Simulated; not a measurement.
Level of theory: DFT PBE, scalar-relativistic, plane waves, PAW. All cells share a 420 eV cutoff and Γ-centred k meshes spaced at most about 0.3 Å⁻¹ (about 0.25 or finer for metals, 2π included). No spin polarisation in the final relaxations.

These are static total energies at zero pressure. All come from trial cells, and lower structures may exist.

**Question.** Order these relaxed structures of ZnCd2Te3 by energy, lowest first, with the energy over the lowest of them.
A. Space group I-4m2 (No. 119), tetragonal, a = 4.565 Å, c = 19.534 Å. Zn is surrounded by 4 Te at 2.71 Å; Cd has 4 Te at 2.85 Å; Te on a site of symmetry 2mm is surrounded by 2 Zn at 2.71 Å and 2 Cd at 2.85 Å; Te on a site of symmetry -4m2 is surrounded by 4 Cd at 2.85 Å.
B. Space group I4/mmm (No. 139), tetragonal, a = 4.263 Å, c = 17.997 Å. Around Zn lie 6 Te at 2.90–3.01 Å; Cd is surrounded by 6 Te at 3.01–3.08 Å; Te on a site of symmetry 4mm is surrounded by 1 Zn at 2.90 Å and 5 Cd at 3.02–3.08 Å; around Te on a site of symmetry 4/mmm lie 4 Zn at 3.01 Å and 2 Cd at 3.01 Å.

**Answer.** A (0 meV/atom), B (229 meV/atom). Forms: A Zn and Cd ordered on zinc blende sites, I-4m2; B Zn and Cd ordered on rock salt sites, I4/mmm. Counting Te atoms around Cd and Zn (those within 1.25 times the shortest such distance or 1.15 times the sum of covalent radii): A has Zn 4, Cd 4; B has Zn 6, Cd 6.

These runs have no spin–orbit coupling, which can matter for Te. Cells relaxed within their symmetry can be saddle points. Some candidate types were left out of the draw beforehand, so a known form may be missing.

Cost: of two of the runs behind this (PBE cell relaxation; inputs of 6 atoms), the shorter took 7.2 min of wall time and the longer 19 min, on one thread of Intel Xeon at 2.5 GHz (Skylake/Cascade Lake). Launch command: `dft run input.yaml --threads 1 --pin off --max-ram 2560MiB --backend cpu --events-out ev --progress --plain --runs-dir out`. The hosts were shared, and the program was a development build.
